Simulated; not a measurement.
# Relaxing AlH3

All numbers below come from an electronic-structure code, DFT PBE, scalar-relativistic, plane waves, PAW. Cutoff 420 eV, Γ-centred k mesh, Gaussian smearing, no spin polarisation in the final step.

The start puts AlH3 on the Li3N structure type (P6/mmm, No. 191), with Al in place of N, H in place of Li, at a guessed volume.

```yaml
crystal:
  lattice:
    - [3.70088, 0.00000, 0.00000]
    - [-1.85044, 3.20506, 0.00000]
    - [0.00000, 0.00000, 3.90589]
  atoms:
    - { symbol: Al, position: [0.00000, 0.00000, 0.00000] }
    - { symbol: H, position: [0.00000, 0.00000, 0.50000] }
    - { symbol: H, position: [0.33333, 0.66667, 0.00000] }
    - { symbol: H, position: [0.66667, 0.33333, 0.00000] }
```

Steps on the 6×6×4 mesh (4 atoms). 5 of 6 steps are shown, and the free energy counts from the last. Trial steps that were taken back and renewals of the plane-wave basis can be among the rows.

| step | ΔF (meV/atom) | V (Å³/atom) | P (GPa) |
| --- | --- | --- | --- |
| 1 | 186.9 | 11.58 | -13.03 |
| 2 | 67.0 | 9.97 | -9.91 |
| 3 | 7.5 | 8.71 | -4.26 |
| 4 | -1.4 | 8.10 | 0.35 |
| 6 | 0.0 | 8.14 | -0.15 |

A final relaxation ran on a 18×18×14 mesh. The relaxed crystal, P6/mmm (No. 191):

```cif
data_structure
_symmetry_space_group_name_H-M 'P6/mmm'
_symmetry_Int_Tables_number 191
_cell_length_a 3.2967
_cell_length_b 3.2967
_cell_length_c 3.4430
_cell_angle_alpha 90.000
_cell_angle_beta 90.000
_cell_angle_gamma 120.000
_cell_volume 32.41
loop_
_atom_site_label
_atom_site_type_symbol
_atom_site_symmetry_multiplicity
_atom_site_Wyckoff_symbol
_atom_site_fract_x
_atom_site_fract_y
_atom_site_fract_z
_atom_site_occupancy
Al1 Al 1 a 0.00000 0.00000 0.00000 1
H1 H 1 b 0.00000 0.00000 0.50000 1
H2 H 2 c 0.33333 0.66667 0.00000 1
```

```yaml
Volume_per_atom: 8.10 Å³
Density: 1.54 g/cm³
Energy_over_the_elements: 0.24 eV/atom
Gap_on_the_18×18×14_mesh: 0 eV (a metal)
```

The zero of energy is the elements' standard structures at the same level (H₂ as a molecule); no fitted shifts are applied.

The final run used a 18×18×14 mesh on its 4-atom cell and 0.10 eV smearing. The k mesh leaves about 4 meV/atom of noise in metals.

A later test with randomly moved atoms lowered the energy by 217 meV/atom on a coarse mesh, so it isn't stable against such moves and is likely a saddle point held by symmetry.

Cost: 7 runs of about 3.5 core-minutes in all, on Intel Xeon 6975P-C (Granite Rapids) (shared hosts).